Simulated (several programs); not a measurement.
# ZrO2 (2H monolayer) from semi-empirical methods to plane-wave DFT

ZrO2 as a 2H monolayer, relaxed with r2SCAN in the unnamed code, was computed with several methods. In-plane lattice: a = 3.131 Å, b = 3.131 Å, γ = 120.0°; thickness between the outer nuclei 2.31 Å. Around Zr lie 6 O at 2.15 Å; around O lie 3 Zr at 2.15 Å. (Calculated; spin-unpolarised; the phase may be known or hypothetical.)

```cif
data_structure
_symmetry_space_group_name_H-M 'P 1'
_symmetry_Int_Tables_number 1
_cell_length_a 3.1309
_cell_length_b 3.1309
_cell_length_c 29.6913
_cell_angle_alpha 90.000
_cell_angle_beta 90.000
_cell_angle_gamma 120.000
_cell_volume 252.06
loop_
_atom_site_label
_atom_site_type_symbol
_atom_site_fract_x
_atom_site_fract_y
_atom_site_fract_z
_atom_site_occupancy
Zr1 Zr 0.33333 0.66667 0.30312 1
O1 O 0.66667 0.33333 0.34205 1
O2 O 0.66667 0.33333 0.26419 1
```
Periodic in the plane only; c spans the vacuum.

Gaps and times are for a single point on this cell. Times are rough, from shared hosts (AMD EPYC 7R13 Processor; Arm Neoverse V1; NVIDIA H100 80GB HBM3), and each method has its own mesh and cell size. PM6 (MOPAC), PM7 (MOPAC), GFN1-xTB (tblite), GFN2-xTB (tblite) treat a cluster of cells at its zone centre, which samples few k points: where these miss a band edge, the gap comes out too large for that reason alone. Gaps from k meshes are read at a limited set of points (mesh, symmetry points, PBE's band edges), so each method's own least gap may be somewhat smaller. xTB and the PM methods were fitted mostly to molecules, and can miss a solid's gap by electronvolts. Minimal bases can be far off for gaps. Times of the plane-wave ladder aren't listed, since it ran on unlike processors and cards. GLLB-SC's gap includes the derivative discontinuity. d marks a direct gap, i an indirect one (no mark: not told apart), a dash a value that wasn't computed or didn't pass its checks.

```tsv
method	kind	gap (eV)	atoms computed	processor time
GFN1-xTB (tblite)	tight binding	1.95	cluster	–
PM6 (MOPAC)	semi-empirical	1.13	cluster	–
GFN2-xTB (tblite)	tight binding	2.55	cluster	–
light PBE (260 eV and a coarse mesh)	light plane-wave	1.65 i	3	3 s
PM7 (MOPAC)	semi-empirical	10.56	cluster	–
LDA	semilocal	1.62 i	3	–
PBE+SOC	semilocal	1.70 i	3	–
PBE	semilocal	1.72 i	3	–
PBE/single zeta (GPAW)	small basis	0.94 i	3	–
PBE0	hybrid	3.91 i	3	–
HSE06	hybrid	3.15 i	3	–
r2SCAN	semilocal	2.13 i	3	–
HSE06+SOC	hybrid	3.13 i	3	–
LC-ωPBE	hybrid	8.68 i	3	–
GLLB-SC (GPAW)	model potential	3.95	3	–
Hartree-Fock	exact exchange	11.49 i	3	–
```

Against HSE06 (3.15 eV) and with closed or daggered gaps left aside, the nearest gap at the points sampled is that of HSE06+SOC (-0.02 eV) and the farthest that of Hartree-Fock (+8.34 eV). HSE06 is only a yardstick of convenience, and nearness to it can be luck.

Only the rows marked +SOC include spin-orbit coupling.
